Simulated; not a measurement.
Theory: DFT PBE, scalar-relativistic, plane waves, PAW. Settings: cutoff 420 eV, Γ-centred meshes spaced at most about 0.3 Å⁻¹, and about 0.25 Å⁻¹ or finer for metals (2π included), Gaussian smearing. No spin polarisation.

Temperature and zero-point effects are left out.

Question: Order these relaxed structures of Sb₅Se by energy, lowest first, with the energy over the lowest of them.
A.

```
CELL_PARAMETERS angstrom
4.10095 0.00000 0.00000
-2.05047 3.55152 0.00000
0.00000 0.00000 12.03159
ATOMIC_POSITIONS crystal
Sb 0.00000 0.00000 0.83366
Sb 0.66667 0.33333 0.67343
Sb 0.00000 0.00000 0.50000
Sb 0.66667 0.33333 0.32657
Sb 0.00000 0.00000 0.16634
Se 0.66667 0.33333 0.00000
```

B.

```
CELL_PARAMETERS angstrom
3.74250 0.00000 0.00000
0.00000 3.74250 0.00000
0.00000 0.00000 11.24418
ATOMIC_POSITIONS crystal
Sb 0.50000 0.50000 0.32517
Sb 0.50000 0.50000 0.67483
Sb 0.00000 0.00000 0.15946
Sb 0.00000 0.00000 0.84054
Sb 0.00000 0.00000 0.50000
Se 0.50000 0.50000 0.00000
```

Answer: A (0 meV/atom), B (86 meV/atom). Forms: A P-6m2; B P4/mmm. Counting Sb atoms around Se (those within 1.25 times the shortest such distance or 1.15 times the sum of covalent radii; a plus sign parts nearer from farther groups; the shortest distance is added where it is long for a bond): A has Se 6 from 3.1 Å; B has Se 8+2 from 3.2 Å. A holds Sb–Sb nets (shortest 3.05 Å); in B the shortest Sb–Sb distance is 3.24 Å, near bonding range too. Both come from invented guesses. Even the lowest of the cells shown lies +0.13 eV/atom against the elements.

Spin–orbit coupling, which can matter for Sb, is left out. Cells relaxed within their symmetry can be saddle points. Some types were kept out of the candidates beforehand, so the set may lack a known form.
